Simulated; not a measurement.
Computed with DFT PBE, scalar-relativistic, plane waves, PAW. All cells share a 420 eV cutoff and Γ-centred k meshes spaced at most about 0.3 Å⁻¹ (about 0.25 or finer for metals, 2π included). Spin is collinear in cells that carry moments; the others ran without spin or lost their moments.

These are static total energies at zero pressure.

Compare these two cells of Al5Co2Ni3, each relaxed at this level.

A. (parallel moments up to 0.3 μB)

```cif
data_structure
_symmetry_space_group_name_H-M 'P4/mmm'
_symmetry_Int_Tables_number 123
_cell_length_a 2.8722
_cell_length_b 2.8722
_cell_length_c 14.4624
_cell_angle_alpha 90.000
_cell_angle_beta 90.000
_cell_angle_gamma 90.000
_cell_volume 119.31
loop_
_atom_site_label
_atom_site_type_symbol
_atom_site_symmetry_multiplicity
_atom_site_Wyckoff_symbol
_atom_site_fract_x
_atom_site_fract_y
_atom_site_fract_z
_atom_site_occupancy
Al1 Al 2 g 0.00000 0.00000 0.89889 1
Al2 Al 2 g 0.00000 0.00000 0.29719 1
Al3 Al 1 b 0.00000 0.00000 0.50000 1
Ni1 Ni 1 c 0.50000 0.50000 0.00000 1
Ni2 Ni 2 h 0.50000 0.50000 0.39856 1
Co1 Co 2 h 0.50000 0.50000 0.19815 1
```

B. (no moments)

```cif
data_structure
_symmetry_space_group_name_H-M 'P4/mmm'
_symmetry_Int_Tables_number 123
_cell_length_a 2.8673
_cell_length_b 2.8673
_cell_length_c 14.4846
_cell_angle_alpha 90.000
_cell_angle_beta 90.000
_cell_angle_gamma 90.000
_cell_volume 119.08
loop_
_atom_site_label
_atom_site_type_symbol
_atom_site_symmetry_multiplicity
_atom_site_Wyckoff_symbol
_atom_site_fract_x
_atom_site_fract_y
_atom_site_fract_z
_atom_site_occupancy
Al1 Al 2 h 0.50000 0.50000 0.89894 1
Al2 Al 2 h 0.50000 0.50000 0.30308 1
Al3 Al 1 d 0.50000 0.50000 0.50000 1
Co1 Co 2 g 0.00000 0.00000 0.40134 1
Ni1 Ni 2 g 0.00000 0.00000 0.79692 1
Ni2 Ni 1 a 0.00000 0.00000 0.00000 1
```

Problem. Which placement of the atoms is lower in energy, and by how much?

Solution. They are level within the accuracy (4 meV/atom apart, with B the lower in these runs). The two share one framework of sites and differ in which element sits where. A has space group P4/mmm (No. 123), 11.9 Å³/atom and no gap on its mesh; B has space group P4/mmm (No. 123), 11.9 Å³/atom and no gap. Counting all near atoms (those within 1.25 times the shortest distance at each site; a plus sign parts nearer from farther groups), A and B both have Al 8+6, Co 8+6, Ni 8+6. Their magnetic states differ too. In A, Al on a site of symmetry 4mm has 4 Co at 2.47 Å, 4 Ni at 2.50 Å and 6 Al at 2.84–2.92 Å; Ni on a site of symmetry 4/mmm has 8 Al at 2.50 Å, 2 Co at 2.87 Å and 4 Ni at 2.87 Å; Co has 8 Al at 2.47–2.49 Å, 2 Ni at 2.87–2.90 Å and 4 Co at 2.87 Å; 3 more sites not described. In B, Al on a site of symmetry 4mm is surrounded by 8 Ni at 2.50–2.51 Å and 6 Al at 2.87–2.93 Å; Co is surrounded by 8 Al at 2.48 Å, 5 Co at 2.86–2.87 Å and 1 Ni at 2.87 Å; around Ni on a site of symmetry 4mm lie 8 Al at 2.49–2.51 Å, 5 Ni at 2.87–2.94 Å and 1 Co at 2.87 Å; 3 more sites not described. Both come from invented guesses. Shaken at random and relaxed again, B came back. Checks on B: no imaginary mode at Γ (other wave vectors untested).

For metals, differences of a few meV/atom aren't resolved. Another magnetic order may lie lower. Cells without such a test can be saddle points.
